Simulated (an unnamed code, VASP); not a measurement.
# One calculation of C, two programs

The input INCAR:

```
SYSTEM = C
  PREC = Accurate
  ENCUT = 600
  EDIFF = 1E-7
  ISMEAR = -1
  SIGMA = 0.1
  LREAL = .False.
  LASPH = .True.
  NELM = 80
  ALGO = Normal
  ISIF = 3
  LWAVE = .False.
  LCHARG = .False.
  GGA = B5
  ALDAX = 1.0
  AGGAX = 1.0
  AGGAC = 1.0
  ALDAC = 0.0
  IBRION = 2
  NSW = 80
  EDIFFG = -0.01
```

KPOINTS

```
Automatic mesh
0
Gamma
  7 7 7
  0 0 0
```

Contents of POSCAR:

```
C
1.0
    3.7546000832      0.0000000000      0.0000000000
    0.0000000000      3.7546000832      0.0000000000
    0.0000000000      0.0000000000      3.7546000832
C
8
Direct
    0.0000000000      0.0000000000      0.0000000000
    0.5000000000      0.5000000000      0.5000000000
    0.2500000000      0.0000000000      0.5000000000
    0.7500000000      0.0000000000      0.5000000000
    0.5000000000      0.2500000000      0.0000000000
    0.5000000000      0.7500000000      0.0000000000
    0.0000000000      0.5000000000      0.2500000000
    0.0000000000      0.5000000000      0.7500000000
```

Input for the unnamed code:

```yaml
crystal:
  lattice:
    - [3.7546000832, 0.0, 0.0]
    - [0.0, 3.7546000832, 0.0]
    - [0.0, 0.0, 3.7546000832]
  atoms:
    - { symbol: C, position: [0.0, 0.0, 0.0] }
    - { symbol: C, position: [0.5, 0.5, 0.5] }
    - { symbol: C, position: [0.25, 0.0, 0.5] }
    - { symbol: C, position: [0.75, 0.0, 0.5] }
    - { symbol: C, position: [0.5, 0.25, 0.0] }
    - { symbol: C, position: [0.5, 0.75, 0.0] }
    - { symbol: C, position: [0.0, 0.5, 0.25] }
    - { symbol: C, position: [0.0, 0.5, 0.75] }
hamiltonian:
  xc: blyp
  pseudopotentials:
    kind: paw
    paw:
      C: "pseudopotentials/C.paw"
basis:
  ecutwfc: 420
  fft_grid_basis: typed
kpoints:
  mp_grid: { grid: [7, 7, 7], shift: [0, 0, 0] }
magnetization:
  spin_polarized: false
scf:
  occupations: { method: fermi_dirac, width: 0.1 }
relax:
  max_steps: 60
  f_tol: 0.01
  cell: {}
output:
  write_density: true
  write_potential: true
  elf: true
  volumetric_format: npy
```

The cell was built by a generator and needn't be a form met in nature.

Alike in both runs: task relaxation of cell and atoms; functional BLYP; k mesh 7 × 7 × 7; occupations fermi-dirac, width 0.1 eV; no spin polarisation.

|  | VASP | unnamed code |
| --- | --- | --- |
| version | VASP 6.6.1 | unnamed code |
| potentials or method | VASP PAW PBE potentials, release 64 (C) | plane waves (420 eV) with PAW, scalar-relativistic |
| plane-wave cutoff (eV) | 600 | 420 |
| valence electrons in the cell | 32 | 32 |

The unnamed code gave:

| Quantity | Value |
| --- | --- |
| relaxed volume (Å³/atom) | 8.17 |
| relaxed cell length with the largest relative difference (Å) | 4.028 |
| energy change over the relaxation (meV/atom) | -149 |

Question: Which values does VASP return?

Answer: Relaxed volume (Å³/atom): 8.18; relaxed cell length with the largest relative difference (Å): 4.029; energy change over the relaxation (meV/atom): -150.

Caveats: the volume moved by over 15 % (VASP); the PAW data sets were made with another functional, which shifts forces and pressure a little (VASP).

Run times:

|  | unnamed code | VASP |
| --- | --- | --- |
| wall time | 4.9 s | not given |
| run on | 4 threads | 1 core |
| processor | Arm Neoverse V1 | AMD EPYC 7R13 |
| launch command | `dft run input.yaml --threads 4 --pin off --max-ram 8192MiB --backend cpu --events-out ev --progress --plain --runs-dir out` | `mpirun -np 1 vasp_std > vasp.out` |

Each run was timed once on a shared host, so it is rough. The unnamed code's time covers its whole relaxation, of 9 steps. The unnamed code was a development build.
